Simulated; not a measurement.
```xyz
4
Lattice="0.0000 2.8702 2.8702 2.8702 0.0000 2.8702 2.8702 2.8702 0.0000" Properties=species:S:1:pos:R:3 pbc="T T T"
Bi    0.0000    0.0000    0.0000
F     1.4351    1.4351    1.4351
F     2.8702    2.8702    2.8702
F     4.3053    4.3053    4.3053
```

PBE, hard PAW set made for 700 eV, wave cutoff 700 eV, 4×4×4 mesh, fixed fractional positions. No spin-orbit coupling. The pressure is 3.2 GPa and the gap on the mesh 4.17 eV.

(1) The cell is scaled evenly to 1.128 times its volume. What pressure and gap follow, and what mean bulk modulus do the two pressures imply?

Answers

(1) -9.8 GPa, gap 3.50 eV; B = −ΔP/Δln V ≈ 108 GPa over this range.

The cell is a model at fixed atoms and needn't be the relaxed known crystal. The mesh is coarse, so these values aren't converged.
